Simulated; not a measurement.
Charge transition levels of V started on a Ti site in rutile TiO2

Supercell of 72 atoms (a = 9.183 Å, b = 9.183 Å, c = 8.817 Å, α = 90.00°, β = 90.00°, γ = 90.00°), the single k point (¼, ¼, ¼) without its symmetry partners, the program with PAW and plane waves, without spin–orbit coupling. Each charge state was relaxed with PBEsol; where several starts ran, each row takes the lowest. The valence top and gap of the host come from its small cell on a dense mesh, with the band extrema sought between the mesh points, lined up by the mean potential. Energies hold the monopole and alignment terms (assumed dielectric constant 100) and put the Fermi level at the host's valence top.

PBEsol (host gap 1.87 eV):

```tsv
charge	energy less that of q = +1 (eV)	moment (μB)	nearest atoms to the placed atom or the middle of the vacant sites (Å)
+1	0.000	0.0	O 1.74, O 1.75, O 1.75, O 2.01, O 2.03, O 2.14
0	1.461	1.0	O 1.74, O 1.93, O 1.94, O 1.94, O 1.94, O 2.13
−1*	3.181	2.0	O 1.93, O 1.93, O 1.95, O 1.96, O 1.97, O 1.98
```

Where do the PBEsol transition levels lie? A level (q/q′) is [E(q′) − E(q)]/(q − q′).

Among the charges computed, from the valence top: (+1/0) at 1.46 eV; (0/−1) at 1.72 eV (with a starred state).

* the charge sits partly or wholly in a band of the host, so this cell can't place a level with this state, and a match or miss with it says little.

A level within a few tenths of an eV of an edge may be shallow, or near the edge only because that functional's gap is too small. A cell of this size at one k point can't place a shallow carrier.

Semilocal functionals tend to spread a hole or an electron that a hybrid traps.

Each state relaxed from few starts and may have missed a lower structure; the structure can change with the charge, also beyond the atoms listed.

By PBEsol the host's top filled band at this k point lies 0.16 eV below the valence top and its lowest empty band 0.14 eV above the conduction edge. A charge in those bands shifts the levels by as much, and the point-charge term doesn't apply to it.

Vanadium gives a donor level in the upper part of the PBEsol gap, at 1.46 eV, below which the positive state is favoured over the neutral one. The moments fit V⁵⁺ (d⁰) in the positive state and V⁴⁺ (d¹) in the neutral one, the latter isovalent with the Ti⁴⁺ it replaces. The level lies below the Ti 3d conduction states probably because vanadium's greater nuclear charge binds its 3d electrons more tightly.

The distances suggest the same filling of the d shell. Empty d orbitals accept π donation from oxygen, which favours several short V–O bonds at the expense of others. In the neutral state a single short bond of 1.74 Å survives, a vanadyl-like pattern in which the lone d electron can occupy an orbital that is largely nonbonding towards that oxygen.

An acceptor level leading to V³⁺ isn't established: the moment of 2.0 μB would suit either a d² ion or V⁴⁺ with a parallel spin in the Ti 3d band.

Time and hardware: 9 timed runs behind this took 1.5 to 24 s of wall time each (median 9.4 s), on 7 to 8 threads of Arm Neoverse V2 (where recorded), plus one NVIDIA GB200 or GB300 GPU for 6 of the runs. For example: PBEsol single point (6 runs), 1.5 to 23 s each on 7 to 8 threads, plus one NVIDIA GB300 GPU for 3 of the runs; PBEsol relaxation (2 runs, 72 atoms), 16 to 24 s each on one NVIDIA GB200 GPU, with 8 threads. Launch command of the longest: `dft run in.yaml --threads 8 --pin off --max-ram 118750MiB --runs-dir r --events-out ev --progress --plain --backend cuda --devices 0, --max-vram 170GiB`. Each time covers all that its run computed. Some machines were shared with other jobs. The program was a development build.
